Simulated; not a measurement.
Theory: DFT PBE, scalar-relativistic, plane waves, PAW. Cutoff 420 eV, Γ-centred 8×8×4 mesh (8-atom cell), Gaussian smearing of 0.02 eV, no spin polarisation.

Energies over the elements count from the elements' standard structures at the same level, with no fitted energy shifts.

Task: Suggest a trial structure for a tetragonal semiconductor with formula Zn₃CdSe₄, with a gap near 0.9 eV, a formation energy near −0.68 eV/atom and about 25 Å³ per atom, in a cell of 8 atoms.

Result: Zn₃CdSe₄, space group P-4m2 (No. 115). Zn on a site of symmetry 2mm is surrounded by 4 Se at 2.49–2.50 Å; Zn on a site of symmetry -4m2 is surrounded by 4 Se at 2.49 Å; Cd has 4 Se at 2.66 Å; Se on its first site is surrounded by 2 Zn at 2.49 Å and 2 Cd at 2.66 Å; 1 more site not described.

```cif
data_structure
_symmetry_space_group_name_H-M 'P-4m2'
_symmetry_Int_Tables_number 115
_cell_length_a 4.1199
_cell_length_b 4.1199
_cell_length_c 11.7789
_cell_angle_alpha 90.000
_cell_angle_beta 90.000
_cell_angle_gamma 90.000
_cell_volume 199.93
loop_
_atom_site_label
_atom_site_type_symbol
_atom_site_symmetry_multiplicity
_atom_site_Wyckoff_symbol
_atom_site_fract_x
_atom_site_fract_y
_atom_site_fract_z
_atom_site_occupancy
Zn1 Zn 2 f 0.50000 0.50000 0.73904 1
Zn2 Zn 1 d 0.00000 0.00000 0.50000 1
Cd1 Cd 1 a 0.00000 0.00000 0.00000 1
Se1 Se 2 g 0.50000 0.00000 0.85766 1
Se2 Se 2 g 0.00000 0.50000 0.61948 1
```

* Volume per atom: 24.99 Å³
* Density: 5.19 g/cm³
* Formation energy: −0.684 eV/atom
* Gap on the 8×8×4 mesh of the 8-atom cell: 0.89 eV

It was reached by relaxing an invented guess, and it needn't be the stable form of this composition. The answer needn't be unique; the calculation gave this one.

Kohn–Sham gaps at this level usually fall short of measured ones. The reference form of Se is held partly by dispersion forces, which this level lacks. A later test with randomly moved atoms came back to the same energy, though modes that don't fit the test's cell weren't probed.

Wall-clock times with 8 atoms in the input, where recorded: PBE single point, 11 s; PBE cell relaxation (2 runs), 61 s to 4.3 min each. They ran on one thread of Arm Neoverse V2. Launch command: `dft run input.yaml --threads 1 --pin off --max-ram 2560MiB --backend cpu --events-out ev --progress --plain --runs-dir out`. The times give a sense of scale, and aren't a controlled comparison. The hosts were shared, and the program was a development build.
